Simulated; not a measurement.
The calculation used DFT PBE, scalar-relativistic, plane waves, PAW. All cells share a 420 eV cutoff and Γ-centred k meshes spaced at most about 0.3 Å⁻¹ (about 0.25 or finer for metals, 2π included). No spin polarisation.

Formation energies are uncorrected and refer to the elements' standard structures at the same level.

Temperature and zero-point effects are left out. Only the structures computed here compete, so a lower one can exist. Kohn–Sham gaps at this level usually fall short of measured ones. The reference form of S is held partly by dispersion forces, which this level lacks.

A search for Be3CdS2 gave 8 distinct relaxed structures. Coordination counts S atoms around Be and Cd (those within 1.25 times the shortest such distance or 1.15 times the sum of covalent radii; the shortest distance is added where it is long for a bond; a slash parts the counts of unlike sites). Cells relaxed within their symmetry can be saddle points.

Q: What is the best candidate for Be3CdS2?

A: The one with space group P2_12_12 (No. 18), reached from: a relaxed cell, shaken at random and relaxed again. It has a = 5.226 Å, b = 10.749 Å, c = 3.443 Å, 16.1 Å³/atom, a gap of 0.21 eV on the mesh. Around Be on a site of symmetry 1 lie 3 S at 2.08–2.10 Å, 1 Be at 2.28 Å and 1 Cd at 2.55 Å; Be on a site of symmetry 2 has 2 S at 2.13 Å, 2 Be at 2.28 Å and 2 Cd at 2.72 Å; Cd is surrounded by 2 Be at 2.55 Å and 2 Be at 2.72 Å; S is surrounded by 4 Be at 2.08–2.13 Å. Its energy over the elements is −0.312 eV/atom. It lies below the elements, which doesn't yet make it stable against other compounds or structures. An observed structure of this formula, if there is one, may be missing.

```cif
data_structure
_symmetry_space_group_name_H-M 'P2_12_12'
_symmetry_Int_Tables_number 18
_cell_length_a 5.2255
_cell_length_b 10.7493
_cell_length_c 3.4433
_cell_angle_alpha 90.000
_cell_angle_beta 90.000
_cell_angle_gamma 90.000
_cell_volume 193.41
loop_
_atom_site_label
_atom_site_type_symbol
_atom_site_symmetry_multiplicity
_atom_site_Wyckoff_symbol
_atom_site_fract_x
_atom_site_fract_y
_atom_site_fract_z
_atom_site_occupancy
Be1 Be 4 c 0.17269 0.32400 0.76002 1
Be2 Be 2 b 0.50000 0.00000 0.97877 1
Cd1 Cd 2 a 0.00000 0.00000 0.19720 1
S1 S 4 c 0.44599 0.18158 0.74218 1
```

Q: How much higher is the P4/mmm structure with 27.1 Å³/atom and coordination Be 4 from 3.4 Å/8 from 4.2 Å, Cd 4 (reached from: random cell)?

A: 1.85 eV/atom. It has no gap on its mesh.

Q: How much higher is the P4/mmm structure with 17.8 Å³/atom and coordination Be 2/4 from 2.6 Å, Cd 4 (reached from: random cell)?

A: 0.88 eV/atom. It has no gap on its mesh.
